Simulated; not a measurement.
The calculation used an electronic-structure code, DFT PBE, scalar-relativistic, plane waves, PAW. All cells share a 420 eV cutoff and Γ-centred k meshes spaced at most about 0.3 Å⁻¹ (about 0.25 or finer for metals, 2π included). No spin polarisation.

These are static total energies at zero pressure.

Compare these two cells of BeCd2S2, each relaxed at this level.

A.

```yaml
crystal:
  lattice:
    - [3.54107, 0.00000, 0.00000]
    - [-1.77053, 3.06666, 0.00000]
    - [0.00000, 0.00000, 24.03877]
  atoms:
    - { symbol: Be, position: [0.00000, 0.00000, 0.25000] }
    - { symbol: Be, position: [0.00000, 0.00000, 0.75000] }
    - { symbol: Cd, position: [0.33333, 0.66667, 0.57282] }
    - { symbol: Cd, position: [0.66667, 0.33333, 0.07282] }
    - { symbol: Cd, position: [0.33333, 0.66667, 0.92718] }
    - { symbol: Cd, position: [0.66667, 0.33333, 0.42718] }
    - { symbol: S, position: [0.00000, 0.00000, 0.00000] }
    - { symbol: S, position: [0.00000, 0.00000, 0.50000] }
    - { symbol: S, position: [0.33333, 0.66667, 0.25000] }
    - { symbol: S, position: [0.66667, 0.33333, 0.75000] }
```

B.

```yaml
crystal:
  lattice:
    - [6.71725, 0.00000, 0.00000]
    - [-3.35863, 5.81731, 0.00000]
    - [0.00000, 0.00000, 10.96784]
  atoms:
    - { symbol: Be, position: [0.00000, 0.00000, 0.00000] }
    - { symbol: Cd, position: [0.00000, 0.00000, 0.61929] }
    - { symbol: Cd, position: [0.00000, 0.00000, 0.38071] }
    - { symbol: S, position: [0.00000, 0.00000, 0.83063] }
    - { symbol: S, position: [0.00000, 0.00000, 0.16937] }
```

Question: Which is lower in energy, and by how much?

Answer: A is lower, by 237 meV/atom. A has space group P6_3/mmc (No. 194), 26.1 Å³/atom and no gap on its mesh; B has space group P6/mmm (No. 191), 85.7 Å³/atom and a gap of 2.57 eV. Counting S atoms around Be and Cd (those within 1.25 times the shortest such distance or 1.15 times the sum of covalent radii), A has Be 3, Cd 3 and B has Be 2, Cd 1. Both come from invented guesses.

Weakly bound directions are ill-defined at this level, which has no dispersion term (P6_3/mmc, P6/mmm), and this can change margins and order among such cells. Kohn–Sham gaps at this level usually fall short of measured ones. Cells relaxed within their symmetry can be saddle points.
